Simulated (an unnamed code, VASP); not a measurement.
## AlGa3N4: VASP beside the unnamed code

```
CELL_PARAMETERS angstrom
0.00000 -2.25658 -2.25658
2.25447 4.51315 -2.25658
4.50879 -2.25652 2.25652
ATOMIC_POSITIONS crystal
Al 0.75023 0.50046 0.25056
Ga 0.49876 0.99751 0.49742
Ga 0.25016 0.50032 0.74985
Ga 0.00094 0.00188 0.00231
N 0.81174 0.62347 0.94552
N 0.56780 0.13560 0.18942
N 0.30903 0.61806 0.42804
N 0.06135 0.12270 0.68687
```

Alike in both runs: task single point; functional PBE; k mesh 10 × 10 × 6; occupations gaussian, width 0.02 eV; no spin polarisation.

```csv
,VASP,unnamed code
version,VASP 6.6.1,unnamed code
potentials or method,"VASP PAW PBE potentials, release 64 (Al, Ga_d, N)","scalar-relativistic, plane waves, PAW"
plane-wave cutoff (eV),520,420
valence electrons in the cell,62,62
```

```tsv
	VASP	unnamed code	unnamed code less VASP
gap on the k mesh at the Fermi level (eV)	2.06	2.05	-0.005
least direct gap on the mesh (eV)	2.06	2.05	-0.005
pressure (GPa)	0.0	0.0	+0.01
rms of the force components (eV/Å)	0.006	0.001	-0.0052
```

Atom by atom the forces differ by 0.006 eV/Å (rms over components). With one functional, cell and mesh, what is left measures potentials, basis and numerics.

A k mesh can miss the band edges.

Cost of the runs:

|  | VASP | unnamed code |
| --- | --- | --- |
| wall time | not given | 32 s |
| run on | 1 core | 4 threads |
| processor | AMD EPYC 9R45 (Zen 5) | Intel Xeon Platinum 8375C (Ice Lake) |
| launch command | `mpirun -np 1 vasp_std > vasp.out` | `dft run input.yaml --threads 4 --pin off --max-ram 12288MiB --backend cpu --events-out ev --progress --plain --runs-dir out` |

Each run was timed once on a shared host, so it is rough. A time includes anything else that the run computed. The unnamed code was a development build.
